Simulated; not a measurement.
This input for LuSb in the CsCl-type structure was spoiled on purpose:

```yaml
crystal:
  lattice:
    - [3.7404994542, 0.0, 0.0]
    - [0.0, 3.7404994542, 0.0]
    - [0.0, 0.0, 3.7404994542]
  atoms:
    - { symbol: Lu, position: [0.0, 0.0, 0.0] }
    - { symbol: Sb, position: [0.5, 0.5, 0.5] }
basis:
  ecutwfc: 420
  ecutrho_ratio: 4
kpoints:
  mp_grid: { grid: [10, 10, 10] }
hamiltonian:
  xc: pbe
scf:
  occupations: { method: gaussian, width: 0.05 }
  max_iter: 100
output:
  forces: true
  stress: true
accuracy: [1, 2]
```

Launched as:
```sh
dft run input.yaml --threads 2 --pin off --max-ram 2662MiB --backend cpu --events-out ev --progress --plain --runs-dir out
```

Task: What is wrong with it?

Result: A value of the wrong type. Against the sound input: accuracy: [1, 2] (the cap on iterations is only a precaution).

What the program printed:

```
Error: YAML parse error: error: line 22 column 11: expected string scalar
  --> <input>:22:11
   |
```

The input was refused before any iteration. Run time: 0.02 s on 2 threads of Arm Neoverse V1, on a shared host, peak memory 0.022 GiB. The run before the change (PBE, 420 eV, 10×10×10 mesh) gave:

```tsv
run	P (GPa)	gap on the mesh (eV)	cell moment (μB)	largest force component (eV/Å)
sound	-0.1	metal	–	0.000
```

This is a trial structure: such lanthanide and actinide compounds mostly take the rock-salt structure.

Of that run: A displaced or strained copy of the relaxed cell lay 1.5 meV/atom lower, so the structure isn't a true minimum at this level, unless the mesh, which matters in a metal, makes it so.
